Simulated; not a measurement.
**Is this SiO2 structure a true minimum?**

It was reached by relaxing an invented guess, and it needn't be the stable form of this composition.

Computed with an electronic-structure code, DFT PBE, scalar-relativistic, plane waves, PAW. Plane waves to 420 eV, a k mesh through Γ of 6×6×6 on the computed 9-atom cell and Gaussian smearing (0.02 eV); no spin polarisation.

The cell below (9 atoms, space group C2/m (No. 12)) is relaxed within its symmetry.

```
CELL_PARAMETERS angstrom
2.50485 -3.84427 0.00040
2.50485 3.84427 0.00040
-2.18419 0.00000 4.20816
ATOMIC_POSITIONS crystal
Si 0.32072 0.67928 0.00000
Si 0.67928 0.32072 0.00000
Si 0.50000 0.50000 0.50000
O 0.69447 0.69447 0.27149
O 0.54274 0.88163 0.78281
O 0.11837 0.45726 0.21719
O 0.45726 0.11837 0.21719
O 0.88163 0.54274 0.78281
O 0.30553 0.30553 0.72851
```

For the test it was strained at random (σ = 1.5 % a component), the atoms were moved at random (σ = 0.10 Å), and all was relaxed again on a coarse 4×4×4 mesh (in the run’s order of axes) with 0.10 eV smearing, with no symmetry imposed.

Q: Is the structure stable against such a distortion?

A: It returns, within 1 meV/atom of the unmoved cell on that mesh and with the same symmetry when read at 0.1 Å. So it is stable against the distortions that fit this cell and that this random move excites. Modes that don't fit the cell aren't tested.

Wall times with 9 atoms in the input, where recorded: PBE single point, 3.8 s; PBE cell relaxation (2 runs), 58 to 85 s each. They ran on one thread of Intel Xeon Platinum 8259CL (Skylake/Cascade Lake). The times give a sense of scale, and aren't a controlled comparison. The hosts were shared, and the program was a development build.
